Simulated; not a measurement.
The calculation used an electronic-structure code, DFT PBE, scalar-relativistic, plane waves, PAW. All cells share a 420 eV cutoff and Γ-centred k meshes spaced about 0.3 Å⁻¹ or finer (0.25 for metals, 2π included). No spin polarisation in the final relaxations.

These are static total energies at zero pressure. All come from trial cells, and lower structures may exist.

**Question.** Order these relaxed structures of In3Sb2As by energy, lowest first, with the energy over the lowest of them.
A. Space group Cmm2 (No. 35), orthorhombic, a = 6.438 Å, b = 6.443 Å, c = 8.302 Å. Around In on a site of symmetry m lie 1 As at 2.67 Å, 1 In at 2.87 Å, 2 Sb at 3.10 Å and 3 In at 3.24–3.30 Å; In on a site of symmetry mm2 has 2 In at 3.30 Å, 4 As at 3.37 Å and 4 Sb at 3.52 Å; around Sb lie 2 In at 3.10 Å, 4 Sb at 3.22 Å and 2 In at 3.52 Å; As has 2 In at 2.67 Å and 4 In at 3.37 Å.
B. Space group P1 (No. 1), triclinic, a = 4.559 Å, b = 6.498 Å, c = 7.305 Å, α = 66.8°, β = 86.1°, γ = 69.6°. Around In on its first site lie 1 As at 2.84 Å, 3 Sb at 2.95–3.03 Å and 1 In at 3.28 Å; around In on its second site lie 2 As at 2.80–2.87 Å, 1 Sb at 3.01 Å, 1 In at 3.07 Å and 1 In at 3.28 Å; around Sb on its first site lie 4 In at 2.96–3.03 Å and 1 Sb at 2.98 Å; around As lie 4 In at 2.80–2.89 Å and 1 Sb at 2.84 Å; 2 more sites not described.
C. Space group P1 (No. 1), triclinic, a = 4.548 Å, b = 6.115 Å, c = 8.304 Å, α = 68.9°, β = 83.3°, γ = 75.8°. In on its first site is surrounded by 1 As at 2.77 Å, 2 Sb at 2.84–2.89 Å and 1 In at 2.84 Å; around In on its second site lie 1 In at 2.84 Å and 3 Sb at 2.86–2.88 Å; Sb on its first site is surrounded by 4 In at 2.84–2.90 Å; As is surrounded by 1 Sb at 2.68 Å and 3 In at 2.75–2.77 Å; 2 more sites not described.
D. Space group P3m1 (No. 156), trigonal, a = 4.194 Å, c = 11.376 Å. In on its first site is surrounded by 3 As at 3.06 Å, 3 Sb at 3.06 Å and 1 In at 3.64 Å; In on its second site has 3 Sb at 3.00 Å, 3 In at 3.21 Å and 1 In at 3.64 Å; Sb on its first site is surrounded by 3 As at 2.86 Å and 3 In at 3.30 Å; As is surrounded by 3 Sb at 2.86 Å, 3 In at 3.06 Å and 1 In at 3.76 Å; 2 more sites not described.

**Answer.** C (0 meV/atom), B (55 meV/atom), D (73 meV/atom), A (118 meV/atom). Forms: C P1; B P1; D P3m1; A Cmm2. Counting In or Sb atoms around As (for each partner element, those within 1.25 times its shortest distance or 1.15 times the sum of covalent radii, where it is the nearest in units of that sum or under 1.3; a plus sign parts groups by distance over the sum of covalent radii): C has As 4; B has As 5; D has As 6+1; A has As 2. B holds Sb–Sb pairs (shortest 2.98 Å) (bonds between like non-metal atoms; other contacts aren't counted).

Spin–orbit coupling, which can matter for Sb, is left out. Cells relaxed within their symmetry can be saddle points. Some types were kept out of the candidates beforehand, so the set may lack a known form.

Run times: 8 of the runs behind this (inputs of 6 atoms; 2 unconverged or failed) lasted 2 to 14 min of wall time each (median 5.8 min), on 1 to 4 threads of Arm Neoverse V1. Launch command of the longest: `dft run input.yaml --threads 1 --pin off --max-ram 2560MiB --backend cpu --events-out ev --progress --plain --runs-dir out`. The hosts were shared, so the times are rough. The program was a development build.
